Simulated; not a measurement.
# Structure search for Mn5Cu

Method: DFT PBE, scalar-relativistic, plane waves, PAW. All cells share a 420 eV cutoff and Γ-centred k meshes spaced at most about 0.3 Å⁻¹ (about 0.25 or finer for metals, 2π included). Spin is collinear.

Energies over the elements count from the elements' standard structures at the same level, with no fitted energy shifts.

Temperature and zero-point effects are left out. Only the structures computed here compete, so a lower one can exist. The magnetic state reached may not be the lowest.

Invented guesses were relaxed alike, and ends that match in structure, energy and magnetic state were merged. ΔE counts from the first row. Coordination counts all near atoms (those within 1.25 times the shortest distance at each site; a plus sign parts nearer from farther groups). The ends were matched against large subsets of the Crystallography Open Database and the Materials Project, so a missing match doesn't prove that a structure is unreported.

```tsv
#	reached from	type and space group	atoms	Å³/atom	coordination	ΔE (meV/atom)	gap on mesh (eV)	moments	in databases
1	Mn and Cu ordered on fcc sites	P4/mmm (No. 123)	6	11.8	Mn 12, Cu 12	0	0.00	opposed, unequal moments (Mn +2.3, Cu +0.1, Mn -1.8 μB)	no match
2	Mn and Cu ordered on fcc sites	P-3m1 (No. 164)	6	11.1	Mn 12, Cu 12	11	0.00	opposed, 0.8 μB	no match
3	Cu/Mn ordered on a cell of H	P-62m (No. 189)	6	14.0	Mn 6+2, Cu 6+2	480	0.00	opposed, unequal moments (Mn +2.5, Mn -2.0, Cu +0.2 μB)	no match
```

The lowest: Space group P4/mmm (No. 123), tetragonal, a = 2.590 Å, c = 10.595 Å. Mn on a site of symmetry 4mm has 8 Mn at 2.52–2.59 Å and 4 Cu at 2.62 Å; around Mn on a site of symmetry 4/mmm lie 12 Mn at 2.50–2.59 Å; Cu has 4 Cu at 2.59 Å and 8 Mn at 2.62 Å; around Mn on a second site of symmetry 4mm lie 12 Mn at 2.50–2.59 Å. Its energy over the elements is +0.13 eV/atom. A positive value: parting into the elements would lower its energy. An observed structure of this formula, if there is one, may be missing.

```xyz
6
Lattice="2.5897 0.0000 0.0000 0.0000 2.5897 0.0000 0.0000 0.0000 10.5945" Properties=species:S:1:pos:R:3 pbc="T T T"
Mn    0.0000    0.0000    7.1676
Mn    0.0000    0.0000    3.4270
Mn    0.0000    0.0000    0.0000
Cu    1.2948    1.2948    5.2973
Mn    1.2948    1.2948    1.6975
Mn    1.2948    1.2948    8.8970
```

The second: Space group P-3m1 (No. 164), trigonal, a = 2.489 Å, c = 12.382 Å. Mn on a site of symmetry 3m is surrounded by 9 Mn at 2.43–2.49 Å and 3 Cu at 2.61 Å; Mn on a site of symmetry -3m has 12 Mn at 2.49–2.51 Å; around Cu lie 6 Cu at 2.49 Å and 6 Mn at 2.61 Å; Mn on a second site of symmetry 3m is surrounded by 12 Mn at 2.43–2.51 Å. Counting all near atoms, the first and the second both have Mn 12, Cu 12. Cells relaxed within their symmetry can be saddle points. Some candidate types were left out of the draw beforehand, so a known form may be missing.
